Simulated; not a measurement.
What DFT gives for Na2ZnGa

```xyz
8
Lattice="4.5766 3.6934 0.1207 4.6644 -3.8020 -0.0922 -0.0170 -0.1578 -5.7709" Properties=species:S:1:pos:R:3 pbc="T T T"
Ga    4.5389    1.8973   -4.2367
Ga    4.4613   -2.2357   -1.5110
Zn    4.8672    0.0487   -5.6958
Zn    4.7061   -0.2030   -3.0111
Na    1.4775    0.8952   -4.2762
Na    7.4942   -1.2480   -1.3909
Na    1.6742   -1.0961   -1.5112
Na    7.6326    0.9023   -4.2368
```

Method: r2SCAN, no spin polarisation; PAW, plane waves to 500 eV, 3×3×3 (shifted by 0, 0, 0.5 steps) mesh, fermi-dirac occupations (width 0.0674 eV), atoms fixed.

Task: Which atom feels the largest force, and which way?

Result: The largest is on Zn3: 1.11 eV/Å, components (-0.16, -0.95, -0.55). It makes 162° with the line to a nearest neighbour, Ga1 at 2.38 Å, pointing away from it.

Task: What does the stress say?

Result: The pressure is -1.0 GPa (compression positive), so with the atoms held at these fractions the cell would first shrink; the forces are large, so a full relaxation may end otherwise. The principal stresses -3.1, -0.5, 0.5 GPa differ, so its shape would change too.

Task: Is there a gap?

Result: It is a metal, with about 5.2 states/eV a cell as the mean within 0.25 eV of the Fermi level, mostly Ga p (75 %).

Task: What is the formation energy?

Result: 0.03 eV an atom against the elements' usual phases (free molecules for gases, crystals otherwise, with no correction for O₂ or N₂), too near zero to call. Relaxing would lower it.

Task: What do density and ELF say about some of the short contacts?

Result: Ga–Zn at 2.38 Å: least valence density 0.40 e/Å³ and ELF 0.41 there. Zn–Zn at 2.70 Å: least valence density 0.23 e/Å³ and ELF 0.35 there. Na–Ga at 3.01 Å: least valence density 0.08 e/Å³ and ELF 0.04 there. Both are smooth PAW fields, read partly inside the augmentation spheres.

Origin: a cell with some sites substituted, so it need not be a known compound. Caveats: the k mesh is coarse if the cell is a metal.

The run behind this (8 atoms in its input) took 54 s on 2 threads (processor not recorded). The program was a development build.
